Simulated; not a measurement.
Several occupations of a fcc lattice at one composition, 8 Ir, 8 Pt. Sites, in fractions of the cell -3.919 3.919 -3.919; 3.919 3.919 3.919; 3.919 -3.919 -3.919 Å:

| cell | sites |
| --- | --- |
| all | Ir (0.25 0.75 0.00), Pt (0.50 0.00 0.50) |
| 1 | Ir (0.00 0.00 0.00), Ir (0.00 0.25 0.75), Ir (0.00 0.50 0.50), Ir (0.25 0.50 0.25), Ir (0.50 0.75 0.75), Ir (0.75 0.25 0.00), Ir (0.75 0.50 0.75), Pt (0.00 0.75 0.25), Pt (0.25 0.00 0.75), Pt (0.25 0.25 0.50), Pt (0.50 0.25 0.25), Pt (0.50 0.50 0.00), Pt (0.75 0.00 0.25), Pt (0.75 0.75 0.50) |
| 2 | Ir (0.00 0.75 0.25), Ir (0.25 0.00 0.75), Ir (0.25 0.25 0.50), Ir (0.25 0.50 0.25), Ir (0.50 0.25 0.25), Ir (0.75 0.00 0.25), Ir (0.75 0.25 0.00), Pt (0.00 0.00 0.00), Pt (0.00 0.25 0.75), Pt (0.00 0.50 0.50), Pt (0.50 0.50 0.00), Pt (0.50 0.75 0.75), Pt (0.75 0.50 0.75), Pt (0.75 0.75 0.50) |
| 3 | Ir (0.00 0.00 0.00), Ir (0.00 0.25 0.75), Ir (0.25 0.00 0.75), Ir (0.50 0.50 0.00), Ir (0.50 0.75 0.75), Ir (0.75 0.00 0.25), Ir (0.75 0.75 0.50), Pt (0.00 0.50 0.50), Pt (0.00 0.75 0.25), Pt (0.25 0.25 0.50), Pt (0.25 0.50 0.25), Pt (0.50 0.25 0.25), Pt (0.75 0.25 0.00), Pt (0.75 0.50 0.75) |

Each was relaxed without symmetry on coarser meshes and computed once more. Theory: DFT PBEsol, scalar-relativistic, plane waves, PAW.

Plane waves to 420 eV, a k mesh through Γ of 6×6×6 on the computed 16-atom cell and Gaussian smearing (0.10 eV); no spin polarisation.

Warren–Cowley parameters of the first shell of the sublattice with most elements (negative: unlike neighbours preferred):
```tsv
cell	Ir-Pt
1	0.00
2	-0.12
3	0.00
```

Task: Which occupation is lowest in energy, and by how much?

Result: Cells 3, 1 are lowest, within 8 meV/atom of each other and so too close to rank here.
```
cell E − E(lowest) (meV/atom) V (Å³/atom)
   3                       0.0        14.52
   1                       0.5        14.52
   2                      30.8        14.53
```

The final mesh leaves forces up to 0.14 eV/Å and stresses up to 0.3 GPa: the relaxation ran on a coarser mesh, so the cell's shape, its bonds and its energy belong partly to that mesh.

Spin–orbit coupling is left out, which can shift energies with elements as heavy as these.

Cost: 6 runs of about 27 core-minutes in all (earlier runs that led there not counted), on Intel Xeon 6975P-C (Granite Rapids) (shared hosts).